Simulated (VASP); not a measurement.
# GaP: self-consistent run, by functional and exact exchange

GaP, F-43m (no. 216), 2 atoms in the cell.

| Functional | Exact exchange | Pressure (GPa) | Gap on the mesh (eV) | Time (s) |
|---|---|---|---|---|
| hAPBE | 0.2 | 1.39 | 2.762 | 46 |
| B3PW91 | 0.2 | 1.28 | 2.798 | 42 |
| B3LYP | 0.2 | 3.98 | 2.937 | 42 |
| B3P86 | 0.2 | 1.34 | 2.802 | 39 |
| B97-2 | 0.21 | 1.89 | 2.993 | 40 |
| APBE0 | 0.25 | 1.28 | 3.087 | 45 |
| PBEmol0 | 0.25 | 1.55 | 3.105 | 52 |
| mPW1K | 0.428 | -0.86 | 4.100 | 55 |

Limits: the k mesh is coarse, so the gap and the pressure can be far off.

## Input of the first row

INCAR.step1:
```
SYSTEM = GaP
ALGO = Normal ; EDIFF = 1E-5
ENCUT = 450 ; GGA = PE
ISIF = 2 ; ISMEAR = 0
LASPH = .True. ; LCHARG = .False.
LREAL = .False. ; LWAVE = .True.
NELM = 100 ; PREC = Accurate
SIGMA = 0.02
```

INCAR.step2:
```
SYSTEM = GaP
AEXX = 0.2 ; ALGO = Normal
EDIFF = 1E-6 ; ENCUT = 450
GGA = LIBXC ; ISIF = 2
ISMEAR = 0 ; ISTART = 1
LASPH = .True. ; LCHARG = .False.
LHFCALC = .True. ; LIBXC1 = HYB_GGA_XC_HAPBE
LREAL = .False. ; LWAVE = .False.
NELM = 100 ; PREC = Accurate
PRECFOCK = Fast ; SIGMA = 0.02
```

KPOINTS:
```
k-points
0
Gamma
  4 4 4
```

POSCAR:
```
GaP
1.0
    0.0000000000      2.7252500000      2.7252500000
    2.7252500000      0.0000000000      2.7252500000
    2.7252500000      2.7252500000      0.0000000000
Ga P
1 1
Direct
    0.0000000000      0.0000000000      0.0000000000
    0.7500000000      0.7500000000      0.7500000000
```

Commands (each step's output is kept before the next begins):
```
cat potpaw_PBE.64/Ga_d/POTCAR potpaw_PBE.64/P/POTCAR > POTCAR
cp INCAR.step1 INCAR
mpirun -np 1 vasp_std > vasp.out
cp INCAR.step2 INCAR
mpirun -np 1 vasp_std > vasp.out
```

Changes of the last row against the first:
```
(step 2)
- AEXX = 0.2
- LIBXC1 = HYB_GGA_XC_HAPBE
+ AEXX = 0.428
+ LIBXC1 = HYB_GGA_XC_MPW1K
```

VASP 6.6.1 took 46 s on 1 core (Intel Xeon 6975P-C (Granite Rapids)), a shared host.
